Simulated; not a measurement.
Energy ranking of Cs₂ScCd₂ structures

Theory: DFT PBE, scalar-relativistic, plane waves, PAW. Settings: cutoff 420 eV, Γ-centred meshes spaced at most about 0.3 Å⁻¹, and about 0.25 Å⁻¹ or finer for metals (2π included), Gaussian smearing. No spin polarisation.

The zero of energy is the elements' standard structures at the same level; no fitted shifts are applied.

Temperature and zero-point effects are left out. Only the structures computed here compete, so a lower one can exist.

Invented guesses were relaxed alike, and ends that match in structure were merged. ΔE counts from the first row. Coordination counts all near atoms (those within 1.25 times the shortest distance at each site; a plus sign parts nearer from farther groups; a slash parts the counts of unlike sites).

```csv
#,reached from,type and space group,atoms,Å³/atom,coordination,ΔE (meV/atom),gap on mesh (eV)
1,Lu2InNi2 type (Cmmm),Cmmm (No. 65),5,41.5,"Cs 9, Sc 8+4, Cd 5",0,0.00
2,random cell,P4/nmm (No. 129),10,52.3,"Cs 4/4+1, Sc 8+4, Cd 5+4",63,0.00
3,random cell,P4/mmm (No. 123),5,43.9,"Cs 1+8, Sc 4+2, Cd 4/12",192,0.00
```

The lowest: Space group Cmmm (No. 65), orthorhombic, a = 3.932 Å, b = 27.001 Å, c = 3.910 Å. Cs has 4 Cd at 3.89 Å, 4 Cs at 3.91–3.93 Å and 1 Sc at 4.22 Å; Sc has 8 Cd at 3.15 Å, 4 Sc at 3.91–3.93 Å and 2 Cs at 4.22 Å; Cd has 1 Cd at 2.98 Å, 4 Sc at 3.15 Å, 4 Cs at 3.89 Å and 4 Cd at 3.91–3.93 Å. Its energy over the elements is +0.06 eV/atom. A positive value: parting into the elements would lower its energy. An observed structure of this formula, if there is one, may be missing.

```
CELL_PARAMETERS angstrom
1.96577 -13.50059 0.00000
1.96577 13.50059 0.00000
0.00000 0.00000 3.91023
ATOMIC_POSITIONS crystal
Cs 0.15630 0.84370 0.00000
Cs 0.84370 0.15630 0.00000
Sc 0.00000 0.00000 0.00000
Cd 0.44480 0.55520 0.50000
Cd 0.55520 0.44480 0.50000
```

The second: Space group P4/nmm (No. 129), tetragonal, a = 5.261 Å, c = 18.897 Å. Cs on a site of symmetry -4m2 is surrounded by 4 Cs at 3.72 Å and 4 Cs at 5.26 Å; Cs on a site of symmetry 4mm is surrounded by 4 Cd at 3.94 Å, 1 Sc at 4.52 Å and 4 Cs at 5.26 Å; Sc has 8 Cd at 3.07–3.08 Å, 4 Sc at 3.72 Å and 1 Cs at 4.52 Å; around Cd lie 4 Sc at 3.07–3.08 Å, 1 Cd at 3.18 Å, 4 Cd at 3.72 Å and 2 Cs at 3.94 Å. Counting all near atoms, the first has Cs 9, Sc 8+4, Cd 5 and the second has Cs 4/4+1, Sc 8+4, Cd 5+4. Cells relaxed within their symmetry can be saddle points. Some candidate types were left out of the draw beforehand, so a known form may be missing.
